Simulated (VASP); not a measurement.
# How strain moves the gap of TiO2 (Anatase), part 3 of 5

How do the gap and the pressure of TiO2 (Anatase) answer to a change of volume or shape? All runs use PBE. Left out of this account: 1 further run (self-consistent run: a reference on another mesh). The start is a cell from a database of measured crystal structures.

VASP 6.6.1; PBE; plane waves and PAW (Ti_sv, O).

So far, least gap on mesh and path (eV): step 2 (bands, cell as listed) 2.10; step 3 (cell volume +4.0 %) 2.01.

**4. Bands, volume times 1.08**

The cell is expanded evenly, with fractional positions held.

The input, INCAR:

```
SYSTEM = TiO2
PREC = Accurate
ENCUT = 520
EDIFF = 1E-06
NELM = 100
ISMEAR = -1
SIGMA = 0.05
LREAL = .FALSE.
ALGO = Normal
GGA = PE
NBANDS = 40
LASPH = .TRUE.
LORBIT = 11
LWAVE = .FALSE.
LCHARG = .FALSE.
KPAR = 4
```

The input, POSCAR:

```
TiO2
1.0
   -3.8825345864      0.0000000000      0.0000000000
    0.0000000000      3.8825345864      0.0000000000
    1.9412672932     -1.9412672932     -4.8809211427
Ti O
2 4
Direct
    0.0000000000      0.0000000000      0.0000000000
    0.7500000000      0.2500000000      0.5000000000
    0.7919000000      0.7919000000      0.5838000000
    0.5419000000      0.0419000000      0.0838000000
    0.9581000000      0.4581000000      0.9162000000
    0.2081000000      0.2081000000      0.4162000000
```

The input, KPOINTS:

```
Automatic mesh
0
Gamma
7 7 7
0 0 0
```

The input, KPOINTS_OPT:

```
Line mode
16
Line-mode
Reciprocal
  0.00000000   0.00000000   0.00000000 GAMMA
  0.50000000   0.50000000  -0.50000000 X

  0.50000000   0.50000000  -0.50000000 X
  0.57909283   0.42090717  -0.50000000 Y

  0.57909283   0.42090717  -0.50000000 Y
  0.57909283   0.00000000  -0.28954641 S

  0.57909283   0.00000000  -0.28954641 S
  0.00000000   0.00000000   0.00000000 GAMMA

  0.00000000   0.00000000   0.00000000 GAMMA
  0.00000000   0.00000000   0.50000000 Z

  0.00000000   0.00000000   0.50000000 Z
  0.42090717   0.00000000   0.28954641 S1

  0.42090717   0.00000000   0.28954641 S1
  0.50000000   0.00000000   0.00000000 N

  0.50000000   0.00000000   0.00000000 N
  0.50000000   0.50000000  -0.25000000 P

  0.50000000   0.50000000  -0.25000000 P
  0.42090717   0.42090717   0.07909283 Y1

  0.42090717   0.42090717   0.07909283 Y1
  0.00000000   0.00000000   0.50000000 Z

  0.50000000   0.50000000  -0.50000000 X
  0.50000000   0.50000000  -0.25000000 P
```

The projector-augmented-wave data sets are Ti_sv and O (PBE family, release 64).

Run with:

```sh
> mpirun -np 4 vasp_std
```

What it wrote:

```text
[... set-up lines as in an earlier step ...]
 entering main loop
       N       E                     dE             d eps       ncg     rms          rms(c)
DAV:   1     0.628169599955E+03    0.62817E+03   -0.23071E+04  3200   0.137E+03
DAV:   2     0.163216098016E+02   -0.61185E+03   -0.55502E+03  3320   0.431E+02
DAV:   3    -0.667629129325E+02   -0.83085E+02   -0.81284E+02  4144   0.158E+02
DAV:   4    -0.715316871305E+02   -0.47688E+01   -0.47461E+01  4848   0.344E+01
DAV:   5    -0.716839397222E+02   -0.15225E+00   -0.15224E+00  3864   0.453E+00    0.298E+01
DAV:   6    -0.549056247550E+02    0.16778E+02   -0.43218E+01  4120   0.708E+01    0.132E+01
DAV:   7    -0.541656295550E+02    0.74000E+00   -0.89053E+00  3816   0.299E+01    0.919E+00
DAV:   8    -0.542757786097E+02   -0.11015E+00   -0.64155E-01  3944   0.396E+00    0.900E+00
DAV:   9    -0.555131029913E+02   -0.12373E+01   -0.43782E+00  4536   0.193E+01    0.128E+01
DAV:  10    -0.549633150209E+02    0.54979E+00   -0.10052E+00  3688   0.104E+01    0.114E+01
DAV:  11    -0.563831277591E+02   -0.14198E+01   -0.10857E+00  4072   0.776E+00    0.173E+01
DAV:  12    -0.546434535368E+02    0.17397E+01   -0.14715E+00  3488   0.672E+00    0.102E+01
DAV:  13    -0.541406840542E+02    0.50277E+00   -0.43011E-01  3840   0.376E+00    0.656E+00
DAV:  14    -0.537722156220E+02    0.36847E+00   -0.82427E-01  3656   0.512E+00    0.145E+00
DAV:  15    -0.537627903013E+02    0.94253E-02   -0.36028E-02  4608   0.108E+00    0.657E-01
DAV:  16    -0.537602842629E+02    0.25060E-02   -0.23216E-02  3704   0.836E-01    0.316E-01
DAV:  17    -0.537606086546E+02   -0.32439E-03   -0.13343E-03  4312   0.297E-01    0.387E-01
DAV:  18    -0.537593498067E+02    0.12588E-02   -0.17619E-03  3552   0.226E-01    0.150E-01
DAV:  19    -0.537591212091E+02    0.22860E-03   -0.62979E-04  3848   0.123E-01    0.166E-02
DAV:  20    -0.537591251566E+02   -0.39475E-05   -0.31172E-05  3864   0.255E-02    0.137E-02
DAV:  21    -0.537591239482E+02    0.12084E-05   -0.15263E-06  3160   0.924E-03    0.830E-03
DAV:  22    -0.537591230998E+02    0.84842E-06   -0.16496E-06  2760   0.665E-03
   1 F= -.53759123E+02 E0= -.53759123E+02  d E =-.270981E-09
 Start KPOINTS_OPT (optional k-point list driver)
k-point batch [1-40\176]
       N       E                     dE             ncg
DAV:   1    -0.149994770852E+04   -0.57262E+05     3200
DAV:   2    -0.240186300057E+05   -0.22519E+05     3280
DAV:   3    -0.269913259319E+05   -0.29727E+04     4296
DAV:   4    -0.272052552079E+05   -0.21393E+03     4896
DAV:   5    -0.272119934830E+05   -0.67383E+01     3824
DAV:   6    -0.272121082583E+05   -0.11478E+00     4248
DAV:   7    -0.272121109947E+05   -0.27364E-02     3832
DAV:   8    -0.272121110577E+05   -0.62937E-04     3640
DAV:   9    -0.272121110601E+05   -0.24168E-05     2336
DAV:  10    -0.272121110602E+05   -0.16028E-06     2520
[...]
k-point batch [161-176\176]
       N       E                     dE             ncg
DAV:   1     0.332664344659E+05   -0.28899E+05     1280
DAV:   2     0.242155779288E+05   -0.90509E+04     1320
DAV:   3     0.230371795295E+05   -0.11784E+04     1736
DAV:   4     0.229516516653E+05   -0.85528E+02     1816
DAV:   5     0.229489840679E+05   -0.26676E+01     1608
DAV:   6     0.229489581618E+05   -0.25906E-01     1672
DAV:   7     0.229489576915E+05   -0.47030E-03     1616
DAV:   8     0.229489576846E+05   -0.69116E-05     1424
DAV:   9     0.229489576845E+05   -0.98229E-07      952
```

It took 2.5 min on 4 MPI ranks of AMD EPYC 7R43, shared host; peak memory 1.1 GiB.

OUTCAR, selected parts (step 4):

```text
  LATTYP: Found a body centered tetragonal cell.
 ALAT       =     3.8825345864
 C/A-ratio  =     2.5142962846

 Found     40 irreducible k-points:

   ENCUT  =  520.0 eV  38.22 Ry    6.18 a.u.   7.22  7.22 10.41*2*pi/ulx,y,z

   NELECT =      48.0000    total number of electrons

 E-fermi :   3.7498

 k-point     1 :       0.0000    0.0000    0.0000
  band No.  band energies     occupation
    ...
     20       1.9206      2.00000
     21       1.9206      2.00000
     22       1.9671      2.00000
     23       2.3210      2.00000
     24       2.3210      2.00000
     25       4.6599      0.00000
     26       5.2920      0.00000
     27       6.2920      0.00000
     28       6.2920      0.00000
     29       6.3364      0.00000
    ...

 k-point     2 :       0.1429    0.0000    0.0000
  band No.  band energies     occupation
    ...
     20       1.5391      2.00000
     21       1.8280      2.00000
     22       1.9879      2.00000
     23       2.0473      2.00000
     24       2.3150      2.00000
     25       5.0502      0.00000
     26       5.3643      0.00000
     27       5.8754      0.00000
     28       6.0695      0.00000
     29       6.2467      0.00000
    ...

  Total       -4.2976971     -4.2976971     -4.1196359      0.0000000      0.0000000      0.0000000
  in kB      -93.5866564    -93.5866564    -89.7091938      0.0000000      0.0000000      0.0000000
  external PRESSURE =     -92.2941689 kB  Pullay stress =       0.0000000 kB

  energy-cutoff  :      520.00
  volume of cell :       73.58
      direct lattice vectors                 reciprocal lattice vectors
    -3.882534586  0.000000000  0.000000000    -0.257563707  0.000000000 -0.102439680
     0.000000000  3.882534586  0.000000000     0.000000000  0.257563707 -0.102439680
     1.941267293 -1.941267293 -4.880921143     0.000000000  0.000000000 -0.204879360

 POSITION                                       TOTAL-FORCE (eV/Angst)
 -----------------------------------------------------------------------------------
      0.00000      0.00000      0.00000        -0.000000     -0.000000     -0.000000
     -1.94127      0.00000     -2.44046         0.000000      0.000000     -0.000000
     -1.94127      1.94127     -2.84948        -0.000000     -0.000000     -0.296536
     -1.94127      0.00000     -0.40902         0.000000      0.000000     -0.296536
     -1.94127      0.00000     -4.47190         0.000000      0.000000      0.296536
      0.00000      0.00000     -2.03144        -0.000000     -0.000000      0.296536
 -----------------------------------------------------------------------------------
    total drift:                                0.000000     -0.000000     -0.000000

  FREE ENERGIE OF THE ION-ELECTRON SYSTEM (eV)
  ---------------------------------------------------
  free  energy   TOTEN  =       -53.7591230998 eV

  energy  without entropy=      -53.7591230995  energy(sigma->0) =      -53.75912310

 total charge
# of ion       s       p       d       tot
------------------------------------------
    1        2.204   6.251   1.665  10.120
    2        2.204   6.251   1.665  10.120
    3        1.568   3.465   0.000   5.034
    4        1.568   3.465   0.000   5.034
    5        1.568   3.465   0.000   5.034
    6        1.568   3.465   0.000   5.034
--------------------------------------------------
tot         10.683  26.362   3.330  40.375

[... 4 parts as in an earlier step ...]

[... 7 further parts left out ...]
```

This step gave:

```yaml
scf_cycles: 22
free_energy_toten: -53.7591 eV
fermi_energy: 3.750 eV
pressure: -9.229 GPa
least_gap_on_mesh_and_path: 1.922 eV
least_direct_gap_on_mesh_and_path: 2.254 eV
valence_top_at_k: 0.4333, 0.4333, -0.4333
```

Electronic bands along the path, in eV, zero at the valence-band top; v1 is the highest filled band, c1 the lowest empty one:

```csv
point,v4,v3,v2,v1,c1,c2,c3,c4
Γ,-0.82,-0.77,-0.42,-0.42,1.92,2.55,3.55,3.55
0.53 of the way,-1.81,-0.83,-0.65,-0.20,2.68,2.80,3.11,3.34
X,-1.94,-1.94,-0.05,-0.05,2.98,2.98,3.40,3.40
0.47 of the way,-1.90,-1.90,-0.06,-0.06,2.97,2.97,3.39,3.39
Y,-1.79,-1.79,-0.08,-0.08,2.95,2.95,3.35,3.35
0.47 of the way,-1.84,-1.06,-0.44,-0.33,2.82,2.84,3.21,3.33
S,-1.15,-0.91,-0.90,-0.81,2.88,3.10,3.19,3.21
0.53 of the way,-1.27,-0.89,-0.84,-0.52,2.77,2.91,2.95,3.24
Γ,-0.82,-0.77,-0.42,-0.42,1.92,2.55,3.55,3.55
0.47 of the way,-1.05,-1.04,-0.26,-0.26,2.00,2.47,3.42,3.42
Z,-1.26,-1.26,-0.15,-0.15,2.23,2.23,3.36,3.36
0.47 of the way,-1.27,-0.73,-0.56,-0.52,2.43,2.81,3.06,3.15
S1,-1.15,-0.91,-0.90,-0.81,2.88,3.10,3.19,3.21
0.47 of the way,-1.40,-0.93,-0.86,-0.74,2.91,3.13,3.19,3.25
N,-1.79,-0.93,-0.84,-0.64,2.90,3.17,3.18,3.26
0.53 of the way,-1.82,-0.92,-0.55,-0.28,2.81,2.95,3.26,3.30
P,-1.52,-1.52,-0.22,-0.22,3.18,3.18,3.22,3.22
0.53 of the way,-1.81,-1.60,-0.16,-0.10,3.01,3.04,3.32,3.36
Y1,-1.79,-1.79,-0.08,-0.08,2.95,2.95,3.35,3.35
0.47 of the way,-1.09,-1.09,-0.46,-0.46,2.74,2.74,3.15,3.15
Z,-1.26,-1.26,-0.15,-0.15,2.23,2.23,3.36,3.36
jump to X,-1.94,-1.94,-0.05,-0.05,2.98,2.98,3.40,3.40
0.47 of the way,-1.73,-1.73,-0.12,-0.12,3.04,3.04,3.35,3.35
P,-1.52,-1.52,-0.22,-0.22,3.18,3.18,3.22,3.22
```

Of the projections kept (Ti, O), the largest for each band there; the rest of the weight can lie on other orbitals:

```csv
point,v4,v3,v2,v1,c1,c2,c3,c4
Γ,O 0.81,O 0.86,O 1.00,O 1.00,Ti 1.00,Ti 1.00,Ti 0.85,Ti 0.85
X,O 0.76,O 0.76,O 0.96,O 0.96,Ti 0.96,Ti 0.96,Ti 0.82,Ti 0.82
Y,O 0.77,O 0.77,O 0.96,O 0.96,Ti 0.96,Ti 0.96,Ti 0.83,Ti 0.83
S,O 0.90,O 0.85,O 0.90,O 0.96,Ti 0.91,Ti 0.97,Ti 0.86,Ti 0.94
Γ,O 0.81,O 0.86,O 1.00,O 1.00,Ti 1.00,Ti 1.00,Ti 0.85,Ti 0.85
Z,O 0.86,O 0.86,O 0.98,O 0.98,Ti 1.00,Ti 1.00,Ti 0.96,Ti 0.96
```

Force by atom:

```csv
atom,x (eV/Å),y (eV/Å),z (eV/Å),size
Ti1,0.000,0.000,0.000,0.000
Ti2,0.000,0.000,0.000,0.000
O3,0.000,0.000,-0.297,0.297
O4,0.000,0.000,-0.297,0.297
O5,0.000,0.000,0.297,0.297
O6,0.000,0.000,0.297,0.297
```

The gap is 1.92 eV, indirect. That is -0.17 eV from the cell as listed. The pressure is -9.23 GPa.

**5. Bands, sheared, principal strains -2.8, -0.7, +3.6 %**

The cell is sheared at fixed volume, which lowers its symmetry.

INCAR is that of step 4.

Edit POSCAR of step 4 so:

```diff
@@ -2,5 +2,5 @@
 1.0
-   -3.8825345864      0.0000000000      0.0000000000
-    0.0000000000      3.8825345864      0.0000000000
-    1.9412672932     -1.9412672932     -4.8809211427
+   -3.8452990000     -0.0574460000     -0.0961500000
+    0.0574460000      3.7428840000     -0.0078570000
+    1.7730520000     -1.8328420000     -4.6855220000
 Ti O
```

KPOINTS is that of step 4.

The input, KPOINTS_OPT:

```
Line mode
16
Line-mode
Reciprocal
  0.00000000  -0.50000000   0.00000000 X
  0.00000000   0.00000000   0.00000000 GAMMA

  0.00000000   0.00000000   0.00000000 GAMMA
  0.50000000   0.00000000   0.00000000 Y

  0.50000000  -0.50000000   0.00000000 L
  0.00000000   0.00000000   0.00000000 GAMMA

  0.00000000   0.00000000   0.00000000 GAMMA
 -0.50000000   0.00000000   0.50000000 Z

 -0.50000000  -0.50000000   0.50000000 N
  0.00000000   0.00000000   0.00000000 GAMMA

  0.00000000   0.00000000   0.00000000 GAMMA
  0.00000000   0.00000000   0.50000000 M

  0.00000000  -0.50000000   0.50000000 R
  0.00000000   0.00000000   0.00000000 GAMMA
```

Run with:

```sh
> mpirun -np 4 vasp_std
```

What it wrote:

```text
[... set-up lines as in an earlier step ...]
 entering main loop
       N       E                     dE             d eps       ncg     rms          rms(c)
DAV:   1     0.635432426617E+03    0.63543E+03   -0.23004E+04 13768   0.139E+03
DAV:   2     0.161245359443E+02   -0.61931E+03   -0.56048E+03 14304   0.438E+02
DAV:   3    -0.660185577185E+02   -0.82143E+02   -0.80473E+02 18160   0.160E+02
DAV:   4    -0.707687538541E+02   -0.47502E+01   -0.47294E+01 20120   0.341E+01
DAV:   5    -0.709210004516E+02   -0.15225E+00   -0.15224E+00 17296   0.469E+00    0.322E+01
DAV:   6    -0.543883687554E+02    0.16533E+02   -0.40602E+01 18008   0.735E+01    0.116E+01
DAV:   7    -0.539375334724E+02    0.45084E+00   -0.77876E+00 15872   0.273E+01    0.101E+01
DAV:   8    -0.538670484315E+02    0.70485E-01   -0.42953E-01 16440   0.419E+00    0.805E+00
DAV:   9    -0.539156641264E+02   -0.48616E-01   -0.66658E-01 20808   0.113E+01    0.396E+00
DAV:  10    -0.537589856112E+02    0.15668E+00   -0.18606E-01 16704   0.421E+00    0.170E+00
DAV:  11    -0.537276427356E+02    0.31343E-01   -0.54801E-02 19160   0.212E+00    0.708E-01
DAV:  12    -0.537236008503E+02    0.40419E-02   -0.78740E-03 20080   0.727E-01    0.377E-01
DAV:  13    -0.537235379192E+02    0.62931E-04   -0.75445E-04 19200   0.214E-01    0.255E-01
DAV:  14    -0.537234214646E+02    0.11645E-03   -0.17417E-04 18512   0.102E-01    0.143E-01
DAV:  15    -0.537232391996E+02    0.18226E-03   -0.43111E-04 16112   0.116E-01    0.180E-02
DAV:  16    -0.537232413575E+02   -0.21579E-05   -0.25835E-05 17496   0.294E-02    0.162E-02
DAV:  17    -0.537232388133E+02    0.25442E-05   -0.26863E-06 15528   0.204E-02    0.240E-03
DAV:  18    -0.537232388286E+02   -0.15282E-07   -0.82476E-07 10352   0.646E-03
   1 F= -.53723239E+02 E0= -.53723239E+02  d E =-.117371E-09
 Start KPOINTS_OPT (optional k-point list driver)
k-point batch [1-112\112]
       N       E                     dE             ncg
DAV:   1     0.676339203959E+04   -0.82208E+05     8960
DAV:   2    -0.566519791269E+05   -0.63415E+05     9400
DAV:   3    -0.647391340257E+05   -0.80872E+04    11728
DAV:   4    -0.653126183806E+05   -0.57348E+03    13312
DAV:   5    -0.653328550492E+05   -0.20237E+02    10624
DAV:   6    -0.653334718333E+05   -0.61678E+00    12216
DAV:   7    -0.653334804464E+05   -0.86131E-02    10856
DAV:   8    -0.653334806302E+05   -0.18378E-03    10136
DAV:   9    -0.653334806326E+05   -0.23536E-05     6536
DAV:  10    -0.653334806329E+05   -0.35376E-06     6912
```

It took 4.5 min on 4 MPI ranks; peak memory 2.4 GiB; 17 min of CPU time.

From OUTCAR (step 5):

```text
   k-points           NKPTS =    172   k-points in BZ     NKDIM =    172   number of bands    NBANDS=     40

   ENCUT  =  520.0 eV  38.22 Ry    6.18 a.u.   7.15  6.96  9.92*2*pi/ulx,y,z

   NELECT =      48.0000    total number of electrons

 E-fermi :   4.4255

 k-point     1 :       0.0000    0.0000    0.0000
  band No.  band energies     occupation
    ...
     20       2.5640      2.00000
     21       2.5754      2.00000
     22       2.7729      2.00000
     23       2.8904      2.00000
     24       3.0888      2.00000
     25       5.4952      0.00000
     26       6.2472      0.00000
     27       7.2663      0.00000
     28       7.3322      0.00000
     29       7.4536      0.00000
    ...

  Total       -0.2576898      4.6499615      3.4392005     -0.7460364      0.1567446     -2.1027371
  in kB       -6.0603716    109.3581887     80.8834089    -17.5453479      3.6863332    -49.4523492
  external PRESSURE =      61.3937420 kB  Pullay stress =       0.0000000 kB

 POSITION                                       TOTAL-FORCE (eV/Angst)
 -----------------------------------------------------------------------------------
      0.00000      0.00000      0.00000        -0.153347     -0.025310     -0.623957
     -1.98309     -0.02378     -2.41684         0.153347      0.025310      0.623957
     -1.96449      1.84849     -2.81777         0.080872      0.004302      0.205949
     -1.93278     -0.02790     -0.44508        -0.439307     -0.032158      0.182603
     -2.03339     -0.01967     -4.38860        -0.080872     -0.004302     -0.205949
     -0.05031      0.00411     -1.97176         0.439307      0.032158     -0.182603
 -----------------------------------------------------------------------------------
    total drift:                                0.000000     -0.000000     -0.000000

  FREE ENERGIE OF THE ION-ELECTRON SYSTEM (eV)
  ---------------------------------------------------
  free  energy   TOTEN  =       -53.7232388286 eV

  energy  without entropy=      -53.7232388285  energy(sigma->0) =      -53.72323883

[... 15 further parts left out ...]
```

The path and its labels are those of the sheared lattice, so a letter need not mean the same point as in the unstrained cell.

This step gave:

| Property | Result |
| --- | --- |
| SCF cycles | 18 |
| irreducible k-points | 172 |
| symmetry operations | 2 |
| free energy (TOTEN) | -53.7232 eV |
| Fermi energy | 4.426 eV |
| pressure | 6.139 GPa |
| least gap on mesh and path | 2.064 eV |
| least direct gap on mesh and path | 2.358 eV |
| valence top at k | -0.4286, 0.4286, 0 |
| least direct gap at k | 0, 0, 0.2333 |

Electronic bands along the path, in eV, zero at the valence-band top; v1 is the highest filled band, c1 the lowest empty one:

```csv
point,v4,v3,v2,v1,c1,c2,c3,c4
X,-1.96,-0.88,-0.84,-0.53,3.17,3.45,3.56,3.66
0.47 of the way,-1.58,-0.78,-0.70,-0.47,2.95,3.29,3.32,3.59
Γ,-0.86,-0.66,-0.54,-0.34,2.06,2.82,3.84,3.90
0.53 of the way,-1.29,-0.91,-0.87,-0.52,2.93,3.19,3.23,3.59
Y,-1.81,-1.08,-0.94,-0.70,3.18,3.44,3.55,3.65
jump to L,-2.07,-2.01,-0.11,-0.03,3.18,3.36,3.79,3.82
0.47 of the way,-1.89,-0.89,-0.63,-0.18,2.93,3.11,3.41,3.74
Γ,-0.86,-0.66,-0.54,-0.34,2.06,2.82,3.84,3.90
0.47 of the way,-1.23,-0.89,-0.81,-0.57,2.88,3.08,3.22,3.59
Z,-1.77,-1.05,-0.92,-0.65,3.19,3.34,3.51,3.74
jump to N,-2.07,-2.02,-0.09,-0.03,3.22,3.41,3.79,3.80
0.47 of the way,-1.87,-0.95,-0.64,-0.33,2.95,3.13,3.46,3.70
Γ,-0.86,-0.66,-0.54,-0.34,2.06,2.82,3.84,3.90
0.47 of the way,-1.08,-0.92,-0.31,-0.20,2.16,2.71,3.72,3.85
M,-1.27,-1.11,-0.18,-0.11,2.43,2.43,3.67,3.79
jump to R,-1.98,-0.88,-0.80,-0.56,3.15,3.45,3.55,3.68
0.47 of the way,-1.56,-0.76,-0.70,-0.49,2.94,3.28,3.34,3.59
Γ,-0.86,-0.66,-0.54,-0.34,2.06,2.82,3.84,3.90
```

Of the projections kept (Ti, O), the largest for each band there; the rest of the weight can lie on other orbitals:

```csv
point,v4,v3,v2,v1,c1,c2,c3,c4
X,O 0.82,O 0.98,O 0.88,O 0.92,Ti 0.97,Ti 0.89,Ti 0.88,Ti 0.92
Γ,O 0.80,O 0.99,O 0.84,O 1.00,Ti 1.00,Ti 1.00,Ti 0.85,Ti 0.83
Y,O 0.78,O 0.98,O 0.83,O 0.93,Ti 0.95,Ti 0.92,Ti 0.90,Ti 0.88
L,O 0.75,O 0.73,O 0.96,O 0.97,Ti 0.95,Ti 0.95,Ti 0.82,Ti 0.82
Γ,O 0.80,O 0.99,O 0.84,O 1.00,Ti 1.00,Ti 1.00,Ti 0.85,Ti 0.83
Z,O 0.76,O 0.98,O 0.83,O 0.92,Ti 0.94,Ti 0.88,Ti 0.90,Ti 0.92
```

Force by atom:

```csv
atom,x (eV/Å),y (eV/Å),z (eV/Å),size
Ti1,-0.153,-0.025,-0.624,0.643
Ti2,0.153,0.025,0.624,0.643
O3,0.081,0.004,0.206,0.221
O4,-0.439,-0.032,0.183,0.477
O5,-0.081,-0.004,-0.206,0.221
O6,0.439,0.032,-0.183,0.477
```

The gap is 2.06 eV, indirect. That is -0.03 eV from the cell as listed. The pressure is 6.14 GPa, and the symmetry operations fall from 16 to 2.

(Continued in part 4 of 5.)

[Lines on the potential files, build, host, timing and source positions are cut from VASP's logs without a mark.]

[Logs are printed without paths, hosts, clocks, repeated set-up lines and the standing remarks that a program may print on its own settings, such as how far it seeks lower states.]

[Hosts, paths, dates, database ids (printed as entryN), source tags and the programs' standing remarks are cut or masked in the printed files.]

[A measured line is paired with the nearest computed mode of its activity, which favours agreement.]

[In band tables of VASP the shares of atoms and orbitals are scaled to a sum of 1 inside the atoms' spheres.]
